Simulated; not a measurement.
The base level is DFT PBE, scalar-relativistic, plane waves, PAW. All cells share a 420 eV cutoff and Γ-centred k meshes spaced about 0.3 Å⁻¹ or finer (0.25 for metals, 2π included). No spin polarisation.

Structures of Al2In3, relaxed with PBE:

A.

```
Al In
1.0
     3.71091    0.00000    0.00000
     0.00000    3.71091    0.00000
     0.00000    0.00000   17.21770
Al In
4 6
Direct
  0.50000 0.50000 0.22545
  0.50000 0.50000 0.40101
  0.50000 0.50000 0.59899
  0.50000 0.50000 0.77455
  0.00000 0.00000 0.87490
  0.00000 0.00000 0.12510
  0.00000 0.00000 0.31221
  0.00000 0.00000 0.50000
  0.00000 0.00000 0.68779
  0.50000 0.50000 0.00000
```

B.

```
Al In
1.0
     7.71988    0.00000    0.00000
     0.00000    7.71988    0.00000
     0.00000    0.00000    3.99188
Al In
4 6
Cartesian
  0.9529 4.8128 0.0000
  6.7670 2.9070 0.0000
  4.8128 6.7670 0.0000
  2.9070 0.9529 0.0000
  3.8599 3.8599 0.0000
  0.0000 0.0000 0.0000
  5.2360 1.3760 1.9959
  2.4839 6.3439 1.9959
  1.3760 2.4839 1.9959
  6.3439 5.2360 1.9959
```

C.

```
Al In
1.0
     1.61695    0.93355   12.89465
    -1.61695    0.93355   12.89465
     0.00000   -1.86709   12.89465
Al In
2 3
Direct
  0.60289 0.60289 0.60289
  0.39711 0.39711 0.39711
  0.20451 0.20451 0.20451
  0.79549 0.79549 0.79549
  0.00000 0.00000 0.00000
```

With PBE the energies per atom relative to A are: B −28 meV, C −14 meV.

Problem. What do the differences become with r2SCAN (500 eV) at these PBE geometries?

Solution. The order stays B < C < A.

| cell | group | coarse PBE screen (meV/atom, to 10) | PBE, fine mesh (meV/atom) | r2SCAN at the PBE cell (meV/atom) | r2SCAN pressure (GPa) | gap PBE (eV) | gap r2SCAN (eV) |
| --- | --- | --- | --- | --- | --- | --- | --- |
| A | P4/mmm | 0 | 0 | 0 | -1.7 | 0.00 | 0.00 |
| B | P4/mbm | -90 | -28 | -46 | -1.6 | 0.00 | 0.00 |
| C | R-3m | -20 | -14 | -28 | -2.0 | 0.00 | 0.00 |

Energies count from A, gaps are read on the mesh, and pressure is positive in compression.

Even the lowest cell shown lies +0.14 eV/atom against the elements' standard structures at this level. For metals, differences of a few meV/atom aren't resolved. B has imaginary phonons (to 33i cm⁻¹ on its k mesh, which matters in a metal), so it may be a saddle point. With atoms moved at random, A ended within 5 meV/atom of its own energy, in a cell of lower symmetry. Other cells relaxed within their symmetry can be saddle points.

Wall times, where recorded: r2SCAN single point (3 runs, 5 to 10 atoms), 38 to 63 s each on one thread; PBE cell relaxation (3 runs, 5 to 10 atoms), 73 s to 8.5 min each on one thread; PBE phonon run, 5 min on 3 threads. They ran on Arm Neoverse V2. Launch command of the longest: `dft run input.yaml --threads 1 --pin off --max-ram 2560MiB --backend cpu --events-out ev --progress --plain --runs-dir out`. Each time covers all that its run computed. The hosts were shared, and the program was a development build.
